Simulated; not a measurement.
# GaS₅ polymorphs, one row open

The calculation used DFT PBE, scalar-relativistic, plane waves, PAW. All cells share a 420 eV cutoff and Γ-centred k meshes spaced at most about 0.3 Å⁻¹ (about 0.25 or finer for metals, 2π included). No spin polarisation.

These are static total energies at zero pressure. Rows are sorted by volume; energies count from the lowest form computed. Coordination counts S atoms around Ga (those within 1.25 times the shortest such distance or 1.15 times the sum of covalent radii, 1.27 where that leaves under three; the shortest distance is added where it exceeds 1.18 times the sum of covalent radii). The table shows 5 of 11 forms computed.

| row | form | source | atoms | coordination | V (Å³/atom) | gap on mesh (eV) | ΔE (meV/atom) |
| --- | --- | --- | --- | --- | --- | --- | --- |
| 1 | P-62m | invented | 6 | Ga 6 | 17.7 | 0 | 307 |
| 2 | I-4 | invented | 6 | Ga 4 | 19.9 | 0 | 0 |
| 3 | P4/mmm | invented | 6 | Ga 6 | 20.0 | 0 | 3 |
| 4 | P6/mmm | invented | 6 | Ga 18 from 3.7 Å | 20.4 | 0 | 373 |
| 5 | P-6m2 | invented | 6 | Ga 6 | 21.5 | 0 | ? |

The cell of row 5:

```cif
data_structure
_symmetry_space_group_name_H-M 'P-6m2'
_symmetry_Int_Tables_number 187
_cell_length_a 3.3324
_cell_length_b 3.3324
_cell_length_c 13.4219
_cell_angle_alpha 90.000
_cell_angle_beta 90.000
_cell_angle_gamma 120.000
_cell_volume 129.08
loop_
_atom_site_label
_atom_site_type_symbol
_atom_site_symmetry_multiplicity
_atom_site_Wyckoff_symbol
_atom_site_fract_x
_atom_site_fract_y
_atom_site_fract_z
_atom_site_occupancy
Ga1 Ga 1 f 0.66667 0.33333 0.50000 1
S1 S 2 g 0.00000 0.00000 0.61392 1
S2 S 2 i 0.66667 0.33333 0.88181 1
S3 S 1 a 0.00000 0.00000 0.00000 1
```

Q: How far above the lowest form does the open row lie?

A: 215 meV/atom, which puts it above row 3 and below row 1. Counting S atoms around Ga, row 5 has Ga 6 and the lowest form (row 2) has Ga 4. The lowest form (row 2) holds S–S units of three or more atoms (shortest 2.39 Å); in row 5 the shortest S–S distance is 2.49 Å, near bonding range too.

An observed structure of this formula, if there is one, may be missing.

No dispersion correction is applied, so the spacing and binding between layers, chains or molecules are poorly described (P-6m2), and this can change margins and order among such cells. In I-4, P4/mmm, P-6m2, P-62m, P6/mmm an odd number of electrons in the primitive cell allows no gap without spin; a larger cell or a magnetic state could open one. Cells relaxed within their symmetry can be saddle points. Some types were kept out of the candidates beforehand, so the set may lack a known form.
